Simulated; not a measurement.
These are results of DFT PBE, scalar-relativistic, plane waves, PAW, not measurements. Settings: cutoff 420 eV, Γ-centred meshes spaced at most about 0.3 Å⁻¹, and about 0.25 Å⁻¹ or finer for metals (2π included), Gaussian smearing. Spin is collinear in cells that carry moments; the others ran without spin or lost their moments.

All energies are static (0 K, no zero-point motion).

Two forms of TeW were relaxed alike.

A. (no moments)

```cif
data_structure
_symmetry_space_group_name_H-M 'Fm-3m'
_symmetry_Int_Tables_number 225
_cell_length_a 5.5936
_cell_length_b 5.5936
_cell_length_c 5.5936
_cell_angle_alpha 90.000
_cell_angle_beta 90.000
_cell_angle_gamma 90.000
_cell_volume 175.02
loop_
_atom_site_label
_atom_site_type_symbol
_atom_site_symmetry_multiplicity
_atom_site_Wyckoff_symbol
_atom_site_fract_x
_atom_site_fract_y
_atom_site_fract_z
_atom_site_occupancy
Te1 Te 4 a 0.00000 0.00000 0.00000 1
W1 W 4 b 0.50000 0.00000 0.00000 1
```

B. (parallel moments up to 1.7 μB)

```cif
data_structure
_symmetry_space_group_name_H-M 'Fm-3m'
_symmetry_Int_Tables_number 225
_cell_length_a 5.6640
_cell_length_b 5.6640
_cell_length_c 5.6640
_cell_angle_alpha 90.000
_cell_angle_beta 90.000
_cell_angle_gamma 90.000
_cell_volume 181.71
loop_
_atom_site_label
_atom_site_type_symbol
_atom_site_symmetry_multiplicity
_atom_site_Wyckoff_symbol
_atom_site_fract_x
_atom_site_fract_y
_atom_site_fract_z
_atom_site_occupancy
Te1 Te 4 b 0.50000 0.00000 0.00000 1
W1 W 4 a 0.00000 0.00000 0.00000 1
```

Question: Which magnetic state is lower, and by how much?

Answer: B is lower, by 68 meV/atom. The two are one arrangement of atoms in two magnetic states, so this is the energy between those states, with the strain that each brings. A has the rock salt type, space group Fm-3m (No. 225), 21.9 Å³/atom and no gap on its mesh; B has the rock salt type, space group Fm-3m (No. 225), 22.7 Å³/atom and no gap. The lower one is the more open, so pressure narrows the difference. Even the lower one lies +1.45 eV/atom against the reference forms of the elements (uncorrected), so neither is stable at this level. Both come from invented guesses. The lowest form computed isn't among them: it has space group P6_3/m (No. 176), 30.1 Å³/atom and lies 1.49 eV/atom below the best shown.

Spin–orbit coupling, which can matter for Te and W, is left out. The magnetic state reached may not be the lowest.
